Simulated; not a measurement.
The calculation used DFT PBE, scalar-relativistic, plane waves, PAW. Settings: cutoff 420 eV, Γ-centred meshes spaced at most about 0.3 Å⁻¹, and about 0.25 Å⁻¹ or finer for metals (2π included), Gaussian smearing. No spin polarisation.

Temperature and zero-point effects are left out.

Two relaxed structures of Cd3Hg2Se5:

A.

```xyz
10
Lattice="-2.2016 2.2016 15.5288 2.2016 -2.2016 15.5288 2.2016 2.2016 -15.5288" Properties=species:S:1:pos:R:3 pbc="T T T"
Cd    0.0000    0.0000    0.0000
Cd    0.0000    0.0000    6.2252
Cd    0.0000    0.0000   24.8324
Hg    0.0000    0.0000   18.6418
Hg    0.0000    0.0000   12.4157
Se    0.0000    2.2016    1.5359
Se    2.2016    0.0000    4.6897
Se    0.0000    2.2016    7.7644
Se    2.2016    0.0000   10.8391
Se    0.0000    2.2016   13.9928
```

B.

```xyz
10
Lattice="2.2005 1.2705 17.9480 -2.2005 1.2705 17.9480 0.0000 -2.5410 17.9480" Properties=species:S:1:pos:R:3 pbc="T T T"
Cd    0.0000    0.0000   10.7382
Cd    0.0000    0.0000   43.0727
Cd    0.0000    0.0000   21.5572
Hg    0.0000    0.0000    0.0225
Hg    0.0000    0.0000   32.2899
Se    0.0000    0.0000   34.9943
Se    0.0000    0.0000   13.4248
Se    0.0000    0.0000   45.7583
Se    0.0000    0.0000   24.2450
Se    0.0000    0.0000    2.7334
```

Question: Which placement of the atoms is lower in energy, and by how much?

Answer: They are level within the accuracy (2 meV/atom apart, with B the lower in these runs). The two share one framework of sites and differ in which element sits where. A has Cd and Hg ordered on zinc blende sites, space group I-4m2 (No. 119), 30.1 Å³/atom and no gap on its mesh; B has Cd and Hg ordered on zinc blende sites, space group R3m (No. 160), 30.1 Å³/atom and no gap. Counting Se atoms around Cd and Hg (those within 1.25 times the shortest such distance or 1.15 times the sum of covalent radii, 1.27 where that leaves under three), A and B both have Cd 4, Hg 4. Both come from invented guesses.

For metals, differences of a few meV/atom aren't resolved. These runs have no spin–orbit coupling, which can matter for Hg. Cells relaxed within their symmetry can be saddle points.
